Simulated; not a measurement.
Steps from a short run of molecular dynamics on a 2×2×1 supercell (16 atoms) of AlGaAs2 (ordering on rocksalt), relaxed with r2SCAN; forces from PBE in a plane-wave code, 2×2×4 mesh, Fermi-Dirac smearing of 0.052 eV, a Langevin thermostat at fixed volume, set at 600 K. Computed, non-magnetic; the trajectory is short and the cell small, so nothing here is a converged average. The structure comes from a prototype and may be hypothetical.

Cell vectors in Å:
```
7.4935 0.0000 0.0000
0.0000 7.4935 0.0000
0.0000 0.0000 5.3000
```

Problem. At 2 fs the positions in Å are
```
Al   0.009  -0.003   0.003
As  -0.010   0.006   2.648
Ga   1.880   1.879   2.652
As   1.867   1.874   0.005
Al   0.006   3.735   0.013
As  -0.009   3.749   2.649
Ga   1.868   5.620   2.646
As   1.866   5.617   0.000
Al   3.747   0.007  -0.008
As   3.748   0.001   2.647
Ga   5.620   1.869   2.655
As   5.620   1.869   0.005
Al   3.754   3.750   0.003
As   3.752   3.748   2.639
Ga   5.625   5.626   2.649
As   5.630   5.615   0.000
```
What are the forces, and how far does the free energy (smearing included) lie above that of step 0, with the atoms on their sites?

Solution. 0.1 meV an atom; forces in eV/Å:
```
Al  -0.017   0.005  -0.015
As   0.001   0.028   0.012
Ga  -0.014  -0.009   0.007
As   0.040  -0.005  -0.012
Al  -0.017   0.018  -0.031
As   0.000   0.012   0.025
Ga   0.004   0.002   0.008
As   0.068  -0.003  -0.006
Al  -0.001  -0.032   0.018
As   0.001  -0.013  -0.003
Ga  -0.012   0.018   0.004
As  -0.021  -0.019  -0.010
Al  -0.014  -0.001  -0.030
As   0.027   0.003   0.032
Ga  -0.027  -0.006   0.005
As  -0.017   0.002  -0.003
```

Problem. At 14 fs the positions in Å are
```
Al   0.024  -0.010   0.020
As  -0.080   0.046   2.644
Ga   1.922   1.918   2.666
As   1.838   1.887   0.037
Al   0.028   3.679   0.080
As  -0.068   3.766   2.650
Ga   1.826   5.609   2.621
As   1.830   5.595  -0.006
Al   3.753   0.060  -0.060
As   3.760  -0.002   2.619
Ga   5.621   1.844   2.674
As   5.625   1.837   0.024
Al   3.788   3.757   0.030
As   3.777   3.760   2.580
Ga   5.668   5.662   2.652
As   5.693   5.597   0.008
```
What are the forces, and how far does the free energy (smearing included) lie above that of step 0, with the atoms on their sites?

Solution. 4.6 meV an atom; forces in eV/Å:
```
Al   0.015   0.013  -0.082
As   0.214   0.128   0.067
Ga  -0.113  -0.080   0.069
As   0.288  -0.119  -0.095
Al  -0.124   0.162  -0.204
As   0.056   0.060   0.159
Ga   0.057   0.028   0.061
As   0.363   0.020  -0.056
Al  -0.071  -0.218   0.113
As  -0.028  -0.115  -0.001
Ga  -0.180   0.198   0.026
As  -0.146  -0.022  -0.094
Al  -0.044   0.041  -0.254
As   0.147   0.038   0.284
Ga  -0.262  -0.056   0.020
As  -0.172  -0.078  -0.012
```

Problem. At 20 fs the positions in Å are
```
Al   0.023  -0.015   0.026
As  -0.127   0.067   2.643
Ga   1.930   1.944   2.677
As   1.826   1.901   0.059
Al   0.025   3.656   0.110
As  -0.096   3.773   2.649
Ga   1.810   5.606   2.615
As   1.810   5.594  -0.012
Al   3.761   0.081  -0.071
As   3.759  -0.001   2.607
Ga   5.625   1.829   2.689
As   5.631   1.829   0.027
Al   3.800   3.744   0.041
As   3.786   3.767   2.557
Ga   5.680   5.671   2.648
As   5.724   5.591   0.009
```
What are the forces, and how far does the free energy (smearing included) lie above that of step 0, with the atoms on their sites?

Solution. 10.1 meV an atom; forces in eV/Å:
```
Al   0.069   0.042  -0.101
As   0.469   0.054   0.073
Ga  -0.144  -0.132   0.120
As   0.416  -0.219  -0.166
Al  -0.147   0.274  -0.292
As   0.171   0.035   0.239
Ga   0.092   0.036   0.071
As   0.484   0.006  -0.070
Al  -0.132  -0.295   0.117
As  -0.111  -0.163   0.036
Ga  -0.367   0.378   0.026
As  -0.208  -0.006  -0.124
Al  -0.061   0.106  -0.373
As   0.180   0.072   0.432
Ga  -0.393  -0.063   0.029
As  -0.320  -0.125  -0.019
```

Problem. At 26 fs the positions in Å are
```
Al   0.016  -0.027   0.015
As  -0.166   0.083   2.644
Ga   1.935   1.970   2.692
As   1.817   1.915   0.075
Al   0.026   3.649   0.133
As  -0.125   3.783   2.647
Ga   1.797   5.600   2.609
As   1.787   5.599  -0.021
Al   3.771   0.093  -0.083
As   3.752  -0.003   2.599
Ga   5.624   1.820   2.703
As   5.646   1.818   0.036
Al   3.804   3.727   0.047
As   3.794   3.772   2.541
Ga   5.683   5.685   2.647
As   5.754   5.589   0.005
```
What are the forces, and how far does the free energy (smearing included) lie above that of step 0, with the atoms on their sites?

Solution. 17.0 meV an atom; forces in eV/Å:
```
Al   0.146   0.126  -0.071
As   0.744  -0.023   0.037
Ga  -0.174  -0.184   0.141
As   0.524  -0.310  -0.218
Al  -0.177   0.330  -0.373
As   0.281   0.012   0.319
Ga   0.130   0.048   0.071
As   0.626  -0.013  -0.066
Al  -0.183  -0.333   0.134
As  -0.201  -0.199   0.055
Ga  -0.544   0.551   0.033
As  -0.280   0.025  -0.159
Al  -0.060   0.158  -0.463
As   0.182   0.103   0.547
Ga  -0.502  -0.091   0.020
As  -0.513  -0.199  -0.006
```

Problem. At 30 fs the positions in Å are
```
Al   0.012  -0.032   0.008
As  -0.190   0.094   2.643
Ga   1.939   1.986   2.702
As   1.810   1.921   0.084
Al   0.035   3.652   0.141
As  -0.145   3.789   2.643
Ga   1.788   5.598   2.609
As   1.772   5.605  -0.029
Al   3.773   0.097  -0.085
As   3.750  -0.004   2.595
Ga   5.624   1.816   2.709
As   5.655   1.807   0.041
Al   3.800   3.709   0.047
As   3.798   3.778   2.528
Ga   5.685   5.694   2.647
As   5.767   5.584  -0.002
```
What are the forces, and how far does the free energy (smearing included) lie above that of step 0, with the atoms on their sites?

Solution. 21.9 meV an atom; forces in eV/Å:
```
Al   0.173   0.164  -0.054
As   0.944  -0.091   0.013
Ga  -0.192  -0.208   0.151
As   0.584  -0.366  -0.252
Al  -0.235   0.344  -0.408
As   0.354  -0.006   0.357
Ga   0.153   0.048   0.057
As   0.712  -0.018  -0.048
Al  -0.198  -0.355   0.128
As  -0.243  -0.206   0.075
Ga  -0.672   0.670   0.040
As  -0.323   0.063  -0.182
Al  -0.037   0.188  -0.520
As   0.167   0.130   0.624
Ga  -0.570  -0.111   0.008
As  -0.617  -0.249   0.011
```

Problem. At 38 fs the positions in Å are
```
Al   0.009  -0.040  -0.006
As  -0.220   0.104   2.639
Ga   1.954   2.020   2.718
As   1.801   1.927   0.092
Al   0.052   3.652   0.155
As  -0.180   3.793   2.631
Ga   1.774   5.593   2.618
As   1.740   5.614  -0.055
Al   3.774   0.091  -0.097
As   3.745  -0.006   2.579
Ga   5.622   1.813   2.726
As   5.670   1.786   0.050
Al   3.785   3.679   0.038
As   3.809   3.790   2.496
Ga   5.689   5.719   2.646
As   5.782   5.571  -0.019
```
What are the forces, and how far does the free energy (smearing included) lie above that of step 0, with the atoms on their sites?

Solution. 31.5 meV an atom; forces in eV/Å:
```
Al   0.158   0.228  -0.023
As   1.243  -0.127  -0.035
Ga  -0.245  -0.248   0.150
As   0.686  -0.446  -0.294
Al  -0.351   0.372  -0.481
As   0.472  -0.014   0.430
Ga   0.189   0.039  -0.026
As   0.864  -0.053   0.045
Al  -0.189  -0.364   0.127
As  -0.300  -0.200   0.109
Ga  -0.837   0.808   0.048
As  -0.427   0.101  -0.226
Al   0.026   0.216  -0.614
As   0.144   0.201   0.764
Ga  -0.674  -0.214  -0.016
As  -0.760  -0.299   0.042
```

Run time: the PBE dynamics run behind this (16 atoms in its input) took 3.8 min of wall time on 4 threads of Arm Neoverse V2, with a peak memory of 1.3 GiB. Command: `dft run input.yaml --threads 4 --pin off --max-ram 3686MiB --backend cpu --events-out ev --progress --plain --runs-dir out`. The host was shared, and the program was a development build.
